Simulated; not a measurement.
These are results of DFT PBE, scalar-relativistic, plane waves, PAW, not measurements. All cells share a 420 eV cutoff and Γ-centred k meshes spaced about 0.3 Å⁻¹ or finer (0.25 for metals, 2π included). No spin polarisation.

Relaxed structures of Sb2S5, with energies over the first row. Coordination counts S atoms around Sb (those within 1.25 times the shortest such distance or 1.15 times the sum of covalent radii).

```json
{"#": "1", "form": "C2/m", "sites": "Sb 4i; S 4i, 2c, 4i", "V (Å³/atom)": "33.4", "coordination": "Sb 3", "ΔE (meV/atom)": "0"}
{"#": "2", "form": "R-3m", "sites": "Sb 6c; S 6c, 3a, 6c", "V (Å³/atom)": "29.5", "coordination": "Sb 6", "ΔE (meV/atom)": "13"}
{"#": "3", "form": "C2/m", "sites": "Sb 4i; S 2a, 8j", "V (Å³/atom)": "23.4", "coordination": "Sb 3", "ΔE (meV/atom)": "42"}
```

A further structure, relaxed alike:

```cif
data_structure
_symmetry_space_group_name_H-M 'C2'
_symmetry_Int_Tables_number 5
_cell_length_a 7.5577
_cell_length_b 6.2615
_cell_length_c 8.6570
_cell_angle_alpha 90.000
_cell_angle_beta 102.192
_cell_angle_gamma 90.000
_cell_volume 400.44
loop_
_atom_site_label
_atom_site_type_symbol
_atom_site_symmetry_multiplicity
_atom_site_Wyckoff_symbol
_atom_site_fract_x
_atom_site_fract_y
_atom_site_fract_z
_atom_site_occupancy
Sb1 Sb 4 c 0.68551 0.55794 0.29745 1
S1 S 4 c 0.08890 0.11271 0.91750 1
S2 S 4 c 0.18885 0.67577 0.34759 1
S3 S 2 b 0.00000 0.19816 0.50000 1
```

Q: Where does it fall in the ranking, and at what energy?

A: It is the highest, 66 meV/atom above row 1, with space group C2 (No. 5) and 28.6 Å³/atom. Counting S atoms around Sb, this cell and row 1 both have Sb 3. This cell holds S–S pairs (shortest 2.16 Å); in row 1 the shortest S–S distance is 2.46 Å, near bonding range too. Around Sb lie 3 S at 2.43–2.62 Å; S on a site of symmetry 1 has 1 S at 2.16 Å and 1 Sb at 2.50 Å; around S on a second site of symmetry 1 lie 1 Sb at 2.43 Å and 1 S at 2.45 Å; S on a site of symmetry 2 has 2 S at 2.45 Å and 2 Sb at 2.62 Å.

For metals, differences of a few meV/atom aren't resolved. Weakly bound directions are ill-defined at this level, which has no dispersion term (C2/m at 33.4 Å³/atom, R-3m, C2/m at 23.4 Å³/atom), and this can change margins and order among such cells. Spin–orbit coupling, which can matter for Sb, is left out. With atoms moved at random, row 1 went lower on a coarse mesh, which no converged run confirmed. Other cells relaxed within their symmetry can be saddle points.

Run times: 4 of the runs behind this (PBE cell relaxation; inputs of 7 atoms) needed 70 s to 12 min of wall time each, on one thread of Intel Xeon Platinum 8259CL (Skylake/Cascade Lake). Launch command: `dft run input.yaml --threads 1 --pin off --max-ram 2560MiB --backend cpu --events-out ev --progress --plain --runs-dir out`. The hosts were shared with other jobs. The program was a development build.
